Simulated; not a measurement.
# ZrPbO₄: competing structures

Method: DFT PBE, scalar-relativistic, plane waves, PAW. Settings: cutoff 420 eV, Γ-centred meshes spaced at most about 0.3 Å⁻¹, and about 0.25 Å⁻¹ or finer for metals (2π included), Gaussian smearing. No spin polarisation.

The zero of energy is the elements' standard structures at the same level (O₂ as a molecule); no fitted shifts are applied.

Temperature and zero-point effects are left out. Only the structures computed here compete, so a lower one can exist. Spin–orbit coupling, which can matter for Pb, is left out. Kohn–Sham gaps at this level usually fall short of measured ones. The missing spin–orbit coupling can work the other way here. The zero gap of P4/mmm may come from the functional, which often closes small gaps.

Invented guesses were relaxed alike, and ends that match in structure were merged. ΔE counts from the first row. Coordination counts O atoms around Pb and Zr (those within 1.25 times the shortest such distance or 1.15 times the sum of covalent radii, 1.27 where that leaves under three; the shortest distance is added where it exceeds 1.18 times the sum of covalent radii). The ends were matched against large subsets of the Crystallography Open Database and the Materials Project, so a missing match doesn't prove that a structure is unreported.

```tsv
#	reached from	type and space group	atoms	Å³/atom	coordination	ΔE (meV/atom)	gap on mesh (eV)	in databases	checks
1	CePrO4 type (P4/mmm)	P4/mmm (No. 123)	6	12.1	Zr 8, Pb 8	0	0.00	no match	imaginary modes on a 2×2×1 q mesh (to 362i cm⁻¹)
2	zircon type (I4_1/amd)	I4_1/amd (No. 141)	12	15.1	Zr 4, Pb 4	161	1.21	no match	-
3	random cell	P6/mmm (No. 191)	6	12.1	Zr 12, Pb 12 from 2.8 Å	1099	0.00	no match	-
4	ErNi4Au type (F-43m)	F-43m (No. 216)	6	12.1	Zr 12, Pb 12 from 2.7 Å	2270	0.00	no match	-
```

The lowest: Space group P4/mmm (No. 123), tetragonal, a = 3.715 Å, c = 5.273 Å. Zr is surrounded by 8 O at 2.25 Å; Pb has 8 O at 2.31 Å; around O lie 2 Zr at 2.25 Å, 2 Pb at 2.31 Å and 6 O at 2.52–2.75 Å. Its energy over the elements is −1.95 eV/atom. Whether it is stable depends on the other phases of the system, which aren't compared here. An observed structure of this formula, if there is one, may be missing.

```yaml
crystal:
  lattice:
    - [3.71450, 0.00000, 0.00000]
    - [0.00000, 3.71450, 0.00000]
    - [0.00000, 0.00000, 5.27297]
  atoms:
    - { symbol: Zr, position: [0.50000, 0.50000, 0.50000] }
    - { symbol: Pb, position: [0.00000, 0.00000, 0.00000] }
    - { symbol: O, position: [0.50000, 0.00000, 0.73927] }
    - { symbol: O, position: [0.00000, 0.50000, 0.26073] }
    - { symbol: O, position: [0.50000, 0.00000, 0.26073] }
    - { symbol: O, position: [0.00000, 0.50000, 0.73927] }
```

The second: Space group I4_1/amd (No. 141), tetragonal, a = 7.038 Å, c = 7.292 Å. Zr is surrounded by 4 O at 1.96 Å; around Pb lie 4 O at 2.13 Å and 4 O at 2.73 Å; O is surrounded by 1 Zr at 1.96 Å, 1 Pb at 2.13 Å and 1 Pb at 2.73 Å. Counting O atoms around Pb and Zr, the first has Zr 8, Pb 8 and the second has Zr 4, Pb 4. Cells relaxed within their symmetry can be saddle points. Some types were kept out of the candidates beforehand, so the set may lack a known form.
